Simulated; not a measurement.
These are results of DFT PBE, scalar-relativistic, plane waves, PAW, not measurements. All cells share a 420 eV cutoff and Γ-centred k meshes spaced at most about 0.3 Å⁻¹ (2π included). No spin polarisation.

The zero of energy is the elements' standard structures at the same level (N₂ as a molecule); no fitted shifts are applied.

Temperature and zero-point effects are left out. Only the structures computed here compete, so a lower one can exist. Kohn–Sham gaps at this level usually fall short of measured ones.

A search for ScAl₃N₄ gave 5 distinct relaxed structures. Coordination counts N atoms around Al and Sc (those within 1.25 times the shortest such distance or 1.15 times the sum of covalent radii). Cells relaxed within their symmetry can be saddle points.

Question: What is the best candidate for ScAl₃N₄?

Answer: The one with Sc and Al ordered on zinc blende sites, space group P-4m2 (No. 115), reached from: Sc and Al ordered on zinc blende sites. It has a = 3.194 Å, c = 9.088 Å, 11.6 Å³/atom, a gap of 2.62 eV on the mesh. Sc has 4 N at 2.07 Å; around Al on a site of symmetry 2mm lie 4 N at 1.92–1.93 Å; Al on a site of symmetry -4m2 is surrounded by 4 N at 1.92 Å; N on its first site is surrounded by 4 Al at 1.92 Å; 1 more site not described. Its energy over the elements is −1.347 eV/atom. It lies below the elements, which doesn't yet make it stable against other compounds or structures. An observed structure of this formula, if there is one, may be missing.

```cif
data_structure
_symmetry_space_group_name_H-M 'P-4m2'
_symmetry_Int_Tables_number 115
_cell_length_a 3.1936
_cell_length_b 3.1936
_cell_length_c 9.0883
_cell_angle_alpha 90.000
_cell_angle_beta 90.000
_cell_angle_gamma 90.000
_cell_volume 92.69
loop_
_atom_site_label
_atom_site_type_symbol
_atom_site_symmetry_multiplicity
_atom_site_Wyckoff_symbol
_atom_site_fract_x
_atom_site_fract_y
_atom_site_fract_z
_atom_site_occupancy
Sc1 Sc 1 c 0.50000 0.50000 0.50000 1
Al1 Al 2 e 0.00000 0.00000 0.76434 1
Al2 Al 1 b 0.50000 0.50000 0.00000 1
N1 N 2 g 0.50000 0.00000 0.88255 1
N2 N 2 g 0.50000 0.00000 0.35432 1
```

Question: How much higher is the P-43m structure with 11.6 Å³/atom and coordination Sc 4, Al 4 (reached from: Sc and Al ordered on zinc blende sites)?

Answer: 19 meV/atom. Its gap on the mesh is 3.26 eV.

Question: How much higher is the I4/mmm structure with 9.3 Å³/atom and coordination Sc 6, Al 6 (reached from: Sc and Al ordered on rock salt sites)?

Answer: 94 meV/atom. Its gap on the mesh is 1.96 eV.
